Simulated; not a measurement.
Suppose NdP₃ takes space group Im-3m (No. 229), with Nd on 2a; P on 6b.

Computed with DFT PBE, scalar-relativistic, plane waves, PAW, and for the lanthanide a 4f-in-core norm-conserving potential. Cutoff 660 eV, Γ-centred mesh, Gaussian smearing, no spin polarisation.

Energies over the elements count from the elements' standard structures at the same level, with no fitted energy shifts. The references include black phosphorus.

Question: Give the relaxed lattice parameters and positions.

Answer:

Space group Im-3m (No. 229). a = 5.672 Å, b = 5.672 Å, c = 5.672 Å, α = 90.00°, β = 90.00°, γ = 90.00°
```
atom  site  symmetry       x       y       z
  Nd    2a      m-3m  0.0000  0.0000  0.0000
   P    6b    4/mm.m  0.5000  0.0000  0.0000
```

Nd is surrounded by 6 P at 2.84 Å; P has 2 Nd at 2.84 Å and 4 P at 2.84 Å.

Question: And its energy and gap?

Answer: The formation energy is −0.16 eV/atom. The gap on the 12×12×12 mesh of the 4-atom cell is 0 eV (a metal).

The last run used Gaussian smearing of 0.10 eV. The reference form of P is held partly by dispersion forces, which this level lacks. Symmetry constrained the relaxation, so the result can be a saddle point. Another cell of NdP3 relaxed alike, in Pm-3m, lies 162 meV/atom lower, so this cell isn't the stable form at this level.

The lanthanide is trivalent by construction, without f bands, f moments or other valences. The reference runs of the other elements, and any phases without the lanthanide, used 420 eV, which shifts energies against them by under 10 meV/atom. The lanthanide's reference is the lowest of its hcp, dhcp and fcc cells.

Wall times with 4 atoms in the input, where recorded: PBE single point, 1.9 s; PBE cell relaxation (3 runs), 8.5 to 61 s each. They ran on one thread of Arm Neoverse V1. Launch command: `dft run input.yaml --threads 1 --pin off --max-ram 2560MiB --backend cpu --events-out ev --progress --plain --runs-dir out`. This isn't a like-for-like benchmark. The hosts were shared with other jobs. The program was a development build.
